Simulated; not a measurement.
Consider a crystal of ScAl3N4 in space group Pmn2_1 (No. 31), with Sc on 2a; Al on 2a and 4b; N on 2a, 2a and 4b. The guess for ScAl3N4 was proposed by analogy with related compounds.

Level of theory: DFT PBE, scalar-relativistic, plane waves, PAW. Cutoff 420 eV, Γ-centred mesh, Gaussian smearing, no spin polarisation.

The zero of energy is the elements' standard structures at the same level (N₂ as a molecule); no fitted shifts are applied.

Question: Which cell and coordinates does it relax to?

Answer:

Space group Pmn2_1 (No. 31). a = 6.483 Å, b = 5.610 Å, c = 5.065 Å, α = 90.00°, β = 90.00°, γ = 90.00°
```csv
atom,site,symmetry,x,y,z
Sc,2a,m..,0.0000,0.8366,0.9908
Al,2a,m..,0.0000,0.1788,0.5049
Al,4b,1,0.2503,0.3378,0.0045
N,2a,m..,0.0000,0.1956,0.8813
N,2a,m..,0.0000,0.8414,0.4186
N,4b,1,0.2341,0.3440,0.3802
```

Sc is surrounded by 4 N at 2.08–2.17 Å, 1 N at 2.90 Å and 12 Al at 3.11–3.25 Å; Al on a site of symmetry m has 4 N at 1.89–1.94 Å, 4 Sc at 3.12–3.24 Å, 8 Al at 3.14–3.32 Å and 1 N at 3.16 Å; Al on a site of symmetry 1 has 4 N at 1.90–1.95 Å, 4 Sc at 3.11–3.25 Å, 7 Al at 3.12–3.25 Å and 1 N at 3.16 Å; N on a site of symmetry m has 3 Al at 1.91 Å and 1 Sc at 2.09 Å; 2 more sites not described. Another local minimum with the same sites may exist.

Question: And its energy and gap?

Answer: The energy over the elements is −1.400 eV/atom and the gap on the 4×4×6 mesh of the 16-atom cell is 3.68 eV. It lies below the elements, which doesn't yet make it stable against other compounds or structures.

The last run used Gaussian smearing of 0.02 eV. Kohn–Sham gaps at this level usually fall short of measured ones. A later test with randomly moved atoms came back to the same energy, though modes that don't fit the test's cell weren't probed.

Timing: of two of the runs behind this (PBE cell relaxation; inputs of 16 atoms), the shorter took 25 s of wall time and the longer 71 s, on one thread of Intel Xeon 6975P-C (Granite Rapids). Launch command: `dft run input.yaml --threads 1 --pin off --max-ram 2560MiB --backend cpu --events-out ev --progress --plain --runs-dir out`. The hosts were shared, so the times are rough. The program was a development build.
